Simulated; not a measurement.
# ScS (rocksalt): exact exchange against the cheap answer, part 3 of 3

How far do hybrid functionals move ScS (rocksalt) from its cheap description, and at what price?

DFT at several levels, plane waves, PAW. Earlier steps stand in the parts before.

## 5. HSE06 form (fraction 0.15, screening 0.5 Å⁻¹)

Contents of input.yaml:

```yaml
crystal:
  lattice:
    - [0.0, 2.5830005352, 2.5830005352]
    - [2.5830005352, 0.0, 2.5830005352]
    - [2.5830005352, 2.5830005352, 0.0]
  atoms:
    - { symbol: Sc, position: [0.5, 0.5, 0.5] }
    - { symbol: S, position: [0.0, 0.0, 0.0] }
basis:
  ecutwfc: 420
  ecutrho_ratio: 4
kpoints:
  mp_grid: { grid: [6, 6, 6] }
hamiltonian:
  xc: { preset: hse06, exx: { coeff: 0.15, omega: 0.5 } }
scf:
  occupations: { method: gaussian, width: 0.05 }
  n_extra_bands: 13
output:
  forces: true
  stress: true
  eigenvalues: true
  populations: true
  dos: { projected: true, de: 0.02 }
```

Run with:

```bash
dft run input.yaml --threads 4 --pin off --max-ram 8192MiB --backend cpu --events-out ev --progress --plain --runs-dir out
```

What it wrote:

```text
Warning: output.stress: scf.convergence.dr2_threshold = 1e-7 eV (the SCF's general default) is looser than the 2e-10 eV advised for a printed stress (1e-10 eV for each atom of the cell: 2). What an SCF threshold leaves in a stress goes as its square root, and in the free energy as the threshold itself, and one threshold admits the most on a small cell: of the crystals measured, under no hybrid functional and no lock of the moments, on runs that ended without the residual-converged pass, on stresses that held no estimate of that error, the worst erred by over 100 MPa in a component at 1e-7 eV an atom and by under 5 at 1e-10. Set scf.convergence.dr2_threshold to 2e-10 eV or tighter. The threshold is an SCF's pass mark: one that does not reach it within its budget of iterations ends unconverged, or closes short of it on a stop that the run arms, and scf.convergence.dr2_threshold's page says what that costs each kind of run
Warning: output.stress: scf.exx.energy_threshold = 1e-6 eV is looser than the 2e-8 eV advised for a stress under a hybrid functional (1e-8 eV for each atom of the cell: 2). Every SCF of the exchange loop can meet its threshold on dr2 while the loop round them stops early: no threshold on dr2 bounds what that leaves in the stress. Set scf.exx.energy_threshold to 2e-8 eV or tighter. The threshold is the loop's pass mark: a loop that does not reach it within its budget of cycles ends unconverged, and scf.exx.energy_threshold's page has the law
Warning: RAYON_NUM_THREADS=4 ignored (pool sized by the plan → 4); use --threads N
scf.n_extra_bands = 13 over 9 filled bands (N_el = 17.0): the run solves 22 bands
Engine: dft, aarch64-unknown-linux-gnu
Pseudopotentials: kind: paw
Pseudopotential: Sc, paw, valence charge 11, recommended cutoff 420 eV (normal), Sc.paw
Pseudopotential: S, paw, valence charge 6, recommended cutoff 420 eV (normal), S.paw
Functional definition: unnamed
  parameter a_1 = 0.15
  parameter omega_1 = 0.5/angstrom
  exchange = pbe_x + (-a_1)*pbe_x_sr(omega_1) + a_1*exact_x_sr(omega_1)
  correlation = pbe_c
Crystal: 2 atoms, lattice volume = 34.467 Å³
Basis set: ecut = 420 eV, 645 PW (Γ), exchange–correlation on 50×50×50 points (8 copies of the dense FFT grid, shifted against one another)
Bands: 22, of which v1, the nominal top of the filled ones, is band 9 counted from 1 (8 counted from 0)
Symmetry: 48 space group operations
Space group: Fm-3m (ITA 225), of the structure as read, at distance tolerance 3.3e-5 Å
k-points: 16 of 216
Non-local potential: Sc, projectors of the file, l = 0: 3, l = 1: 2, l = 2: 3, l = 3: 1
Non-local potential: S, projectors of the file, l = 0: 2, l = 1: 2, l = 2: 2
PAW form: soft (Blöchl's): semilocal exchange-correlation on the pseudo side does not see the compensation charge
PAW frozen core: Sc, regenerated for the run's functional, and the local potential with it (the file was generated under x = pbe(κ = 0.804, μ = 0.2195149727645171), c = pbe(β = 0.06672455060314922))
PAW frozen core: S, regenerated for the run's functional, and the local potential with it (the file was generated under x = pbe(κ = 0.804, μ = 0.2195149727645171), c = pbe(β = 0.06672455060314922))
PAW one-centre angular grid: Sc, 590 points (default); XC on 64 Gauss nodes
PAW one-centre angular grid: S, 110 points (default); XC on 64 Gauss nodes
Initial density: superposition of atomic densities (neutral atoms: chi_scale 0, normalization atom), corrected by the library's trained network
Initial wavefunctions: pseudopotential atomic-orbital guess
Functional: x = pbe(κ = 0.804, μ = 0.2195149727645171), c = pbe(β = 0.06672455060314922), warm-up for x = pbe(κ = 0.804, μ = 0.2195149727645171) + 0.15 (exact − pbe) at short range (hse, ω = 0.5 Å⁻¹), c = pbe(β = 0.06672455060314922)
SCF iter   1: F=—  HF=-3041.650785 eV  |F-HF|=—  |Δ(HF+E_count)|=         —  Δρ=7.14e-4  dr2=9.78e-5  ethr=1.77e-3  ⟨swp⟩=8.1  Hψ=1608  notcnv=0
preconditioner: auto → none  [insulator: Δε(μ)=0.257 eV  Ē_g=15.191 eV  σ=0.050 eV  W_gap=0.51  n_scr=8 (ndim 8)  ℏωp=19.0 eV  f_vac=0.000  D(μ)=1.72/eV (n_scr^D=14)]
SCF iter   2: F=—  HF=-3041.650333 eV  |F-HF|=—  |Δ(HF+E_count)|=   4.52e-4  Δρ=3.55e-4  dr2=1.86e-5  ethr=5.75e-7  ⟨swp⟩=3.9  Hψ=755  notcnv=0  defer=8
iter 3 solved again at ethr=1.31e-9 eV; its pass at ethr=1.09e-7 eV (dr2=2.22e-7 eV) is discarded
SCF iter   3: F=—  HF=-3041.650388 eV  |F-HF|=—  |Δ(HF+E_count)|=   5.56e-5  Δρ=4.07e-5  dr2=2.16e-7  ethr=1.31e-9  ⟨swp⟩=2.8  Hψ=1118  notcnv=0  defer=1
SCF iter   4: F=—  HF=-3041.650390 eV  |F-HF|=—  |Δ(HF+E_count)|=   1.16e-6  Δρ=4.91e-6  dr2=4.28e-9  ethr=1.27e-9  ⟨swp⟩=3.1  Hψ=577  notcnv=0  defer=1
SCF iter   5: F=-3041.650390 eV  HF=-3041.650390 eV  |F-HF|=1.73e-11  |Δ(HF+E_count)|=   4.50e-9  Δρ=4.11e-7  dr2=4.95e-11  ethr=2.52e-11  ⟨swp⟩=3.1  Hψ=561  notcnv=0
SCF 1 converged in 5 iterations: F = -3041.650390 eV  dr2 = 4.95e-11
Initial density: handed on by an earlier stage of this run
Initial wavefunctions: those handed on with the density
Functional: x = pbe(κ = 0.804, μ = 0.2195149727645171) + 0.15 (exact − pbe) at short range (hse, ω = 0.5 Å⁻¹), c = pbe(β = 0.06672455060314922)
Exchange kernel: α = 0.1500, screened, ω = 0.5000 Å⁻¹, Wigner–Seitz truncation, v(0) = 180.9513 eV·Å³, q-mesh 6×6×6, nearest image of the exchange supercell L = 21.92 Å, pair-density grid 15×15×15, without the augmentation charges, whose exchange is taken in its separable form by FFT convolution over the k-point mesh (sized by the pseudopotential files, 20×20×20 at the most), smooth part of the exact exchange by density-matrix convolution
Frozen-core exchange: fock
iter 1 solved again at ethr=1.81e-4 eV; its pass at ethr=1.00e-1 eV (dr2=3.08e-2 eV) is discarded
SCF iter   1: F=—  HF=-3042.145303 eV  |F-HF|=—  |Δ(HF+E_count)|=         —  Δρ=7.79e-3  dr2=3.44e-2  ethr=1.81e-4  ⟨swp⟩=3.8  Hψ=1553  notcnv=0
preconditioner: auto → none  [insulator: Δε(μ)=0.097 eV  Ē_g=15.881 eV  σ=0.050 eV  W_gap=0.71  n_scr=8 (ndim 8)  ℏωp=19.0 eV  f_vac=0.000  D(μ)=0.86/eV (n_scr^D=8)]
SCF iter   2: F=—  HF=-3042.136021 eV  |F-HF|=—  |Δ(HF+E_count)|=   9.28e-3  Δρ=3.56e-3  dr2=5.65e-3  ethr=1.81e-4  ⟨swp⟩=3.0  Hψ=892  notcnv=0
SCF iter   3: F=—  HF=-3042.134239 eV  |F-HF|=—  |Δ(HF+E_count)|=   1.78e-3  Δρ=7.59e-4  dr2=1.85e-4  ethr=3.31e-5  ⟨swp⟩=2.2  Hψ=659  notcnv=0
SCF iter   4: F=—  HF=-3042.134176 eV  |F-HF|=—  |Δ(HF+E_count)|=   6.35e-5  Δρ=1.61e-4  dr2=3.63e-5  ethr=9.48e-7  ⟨swp⟩=3.0  Hψ=536  notcnv=0
SCF iter   5: F=—  HF=-3042.134768 eV  |F-HF|=—  |Δ(HF+E_count)|=   5.92e-4  Δρ=1.76e-4  dr2=1.78e-5  ethr=2.18e-8  ⟨swp⟩=4.1  Hψ=880  notcnv=0  defer=1
SCF iter   6: F=-3042.134762 eV  HF=-3042.134762 eV  |F-HF|=1.58e-7  |Δ(HF+E_count)|=   5.87e-6  Δρ=1.68e-5  dr2=1.85e-7  ethr=2.18e-8  ⟨swp⟩=2.6  Hψ=519  notcnv=0
SCF 2 stopped early in 6 iterations: F = -3042.134762 eV  dr2 = 1.85e-7
hybrid outer 1: dexx = +5.862e-4 eV, tail = 1.23e-6 eV
Exchange kernel: α = 0.1500, screened, ω = 0.5000 Å⁻¹, Wigner–Seitz truncation, v(0) = 180.9513 eV·Å³, q-mesh 6×6×6, nearest image of the exchange supercell L = 21.92 Å, pair-density grid 15×15×15, without the augmentation charges, whose exchange is taken in its separable form by FFT convolution over the k-point mesh (sized by the pseudopotential files, 20×20×20 at the most), smooth part of the exact exchange by density-matrix convolution
Frozen-core exchange: fock
SCF iter   1: F=—  HF=-3042.134733 eV  |F-HF|=—  |Δ(HF+E_count)|=         —  Δρ=6.93e-6  dr2=6.50e-9  ethr=3.61e-8  ⟨swp⟩=5.8  Hψ=1042  notcnv=0
preconditioner: auto → none  [insulator: Δε(μ)=0.070 eV  Ē_g=15.803 eV  σ=0.050 eV  W_gap=0.59  n_scr=8 (ndim 8)  ℏωp=19.0 eV  f_vac=0.000  D(μ)=1.24/eV (n_scr^D=14)]
SCF iter   2: F=-3042.134733 eV  HF=-3042.134733 eV  |F-HF|=9.04e-10  |Δ(HF+E_count)|=   2.66e-9  Δρ=3.28e-6  dr2=9.20e-10  ethr=3.72e-11  ⟨swp⟩=3.2  Hψ=599  notcnv=0
SCF 3 converged in 2 iterations: F = -3042.134733 eV  dr2 = 9.20e-10
  Residual-converged pass: ⟨swp⟩=2.8  Hψ=511  notcnv=0  max |occ|·‖R‖ = 2.1e-6 eV (tolerance 2.4e-6 eV)  dr2=9.24e-10  dr2_onsite=2.25e-10  max |Δocc| = 2.1e-12
hybrid outer 2: dexx = +4.004e-9 eV, tail = 2.36e-9 eV, Δε = 3.88e-4 eV (about 2.14e-5 eV left of the loop's levels)
hybrid SCF converged: 2 outer / 8 inner (+5 warm-up), last move |dexx| = 4.00e-9 eV, tail = 2.36e-9 eV
Stability not checked: this state was not tested for a lower state beside it, because the functional holds exact exchange (a hybrid, or Hartree-Fock), whose exchange loop this test does not read (fock_operator; see scf.lower_state_search)
Free energy (F): -3042.134733 eV
Frozen-core exchange: fock
Harris-Foulkes:  -3042.134733 eV  (|F-HF|=9.04e-10)
Internal energy: -3042.133179 eV  (E = F + TS)
E sigma→0 (E₀):  -3042.133956 eV
Entropy (-TS):   -0.001554 eV (-0.777 meV/atom)
Fermi energy:    12.721802 eV
--- Per-component energies (eV) ---
  E_band       = -138.772536
  E_kinetic    = 373.742319
  E_local      = -854.026659  (includes V_loc(G=0)·N_el)
  E_nonlocal   = 109.410914
  E_hartree    = 293.335589
  E_xc         = -185.421120
  E_vxc        = -198.900965  (∫ρ·V_xc dr)
  E_exx        = -22.076746  (= α·E_x^exact, valence–valence)
  E_paw        = -1553.256649  (= ΣΔE_a)
  E_vpaw       = -111.515790  (= ΣTr[D̂ρ^β])
  E_aug_tail   = 0.000013  (compensation charges beyond the density's cutoff)
  E_ewald      = -1203.688703
  E_core_change = -0.152137  (= ΣΔE_core)
  E_smearing   = -0.001554  (= −TS)
  E_closure    = -0.000000  (closes the sum)
  Σ components = -3042.134733   (vs F -3042.134733, Δ=-4.55e-13)
--- Forces (eV/Å), atoms counted from 1 ---
  atom   1  Sc     0.00000000    -0.00000000    -0.00000000
  atom   2  S     -0.00000000     0.00000000     0.00000000
  max |Σ_I F_I| component: 2.18e-29 eV/Å
--- Stress (GPa, compression-positive) ---
        2.407665       0.000000      -0.000000
        0.000000       2.407665      -0.000000
        0.000000      -0.000000       2.407665
  P = ⅓ Tr σ = 2.4077 GPa (24.077 kbar)
--- Band table (eV; the first three rows and the last of 16) ---
  k-point 0: bands = ["-40.0079", "-17.7151", "-17.7151", "-17.7151", "-3.8673", "9.3359", "9.3359", "9.3359", "12.3169", "12.3169", "12.3169", "12.8964", "12.8964", "15.3234", "21.2896", "23.2491", "23.2491", "23.2491", "26.8496", "26.8496", "28.6067", "28.6067"]
  k-point 1: bands = ["-40.0032", "-17.7685", "-17.7195", "-17.7195", "-3.5505", "7.7537", "8.5708", "8.5708", "12.7090", "12.7786", "12.7786", "14.0572", "14.0572", "16.6145", "20.8701", "22.5549", "22.5549", "23.8940", "25.1029", "25.1029", "29.0833", "31.1744"]
  k-point 2: bands = ["-39.9937", "-17.8729", "-17.7283", "-17.7283", "-2.8172", "5.5770", "7.6209", "7.6209", "13.4240", "13.8169", "13.8169", "16.1524", "16.1524", "16.8138", "20.3549", "20.3549", "21.4545", "24.3822", "24.3822", "26.2141", "30.6115", "31.9258"]
  k-point 15: bands = ["-39.9828", "-17.8547", "-17.8049", "-17.7864", "-2.5029", "6.0492", "6.9704", "7.0828", "12.1522", "14.5051", "14.5144", "15.1502", "15.3356", "18.1527", "20.7269", "20.7572", "22.9183", "25.3058", "26.2085", "26.6259", "29.0958", "32.5024"]
--- Löwdin populations: 2 sites ---
  site symbol       q [e]
     0     Sc     10.4459
     1      S      6.4330
  spilling = 0.007123 (of n_electrons = 17.000000)
```

Run time: 10 s. Hardware: 4 threads of Arm Neoverse V1, shared host; peak memory 1.1 GiB.

Result: volume 17.233 Å³/atom, pressure 2.41 GPa, a metal on this mesh.

The density of states, summed over windows 1 eV wide (Fermi level at zero):

```
from  to  total  Sc 3d  S 3p  Sc 4s
  -7  -6   1.19   0.14  0.92   0.08
  -6  -5   2.86   0.57  2.21   0.02
  -5  -4   1.12   0.19  0.91   0.00
  -4  -3   0.07   0.01  0.06   0.00
  -3  -2   0.01   0.00  0.00   0.00
  -2  -1   0.22   0.18  0.01   0.00
  -1   0   0.70   0.59  0.05   0.01
   0   1   1.47   1.23  0.09   0.03
   1   2   2.73   2.39  0.13   0.05
   2   3   3.23   2.60  0.25   0.13
   3   4   1.62   0.90  0.19   0.09
   4   5   0.77   0.20  0.11   0.20
   5   6   1.26   0.21  0.14   0.28
```

Below -7 eV the file holds 0.8 more states, down to its end at -10 eV.

The projection uses the shells of the potentials' files: it has no valence p orbitals on Sc, so such weight is missing from the shares.

## 6. All levels side by side

This closing draws on all 3 parts.

| level | exact exchange | gap on the mesh (eV) | change of gap (eV) | pressure (GPa) | wall time | CPU time |
| --- | --- | --- | --- | --- | --- | --- |
| PBE | 0.00 | metal | 0 | 3.1 | 0.47 s | 1.3 s |
| HSE06 form (fraction 0.15, screening 0.3 Å⁻¹) | 0.15 | metal | 0 | 2.1 | 11 s | 38 s |
| ωPBEh | 0.25 | metal | 0 | 1.6 | 10 s | 37 s |
| HSE06 form (fraction 0.15, screening 0.5 Å⁻¹) | 0.15 | metal | 0 | 2.4 | 10 s | 35 s |

Changes count from PBE. Times are on 4 threads of Arm Neoverse V1, shared host; the hybrid runs also made densities of states.

Every hybrid shown leaves the cell metallic on this mesh. The pressure spans 1.6 to 3.1 GPa, negative where a level wants a smaller cell on this coarse mesh, whose own error is in all of them. «metal» means no gap on the mesh; bands that overlap can still move apart without opening one. The median run with exact exchange took 29 times the CPU time of the cheap one. Gaps are over this coarse mesh alone, and total energies of different levels can't be compared. Spin polarisation wasn't allowed in this run. The program warned that the SCF threshold is loose for the stress of this hybrid run. For a metal under a hybrid functional this mesh is coarse.
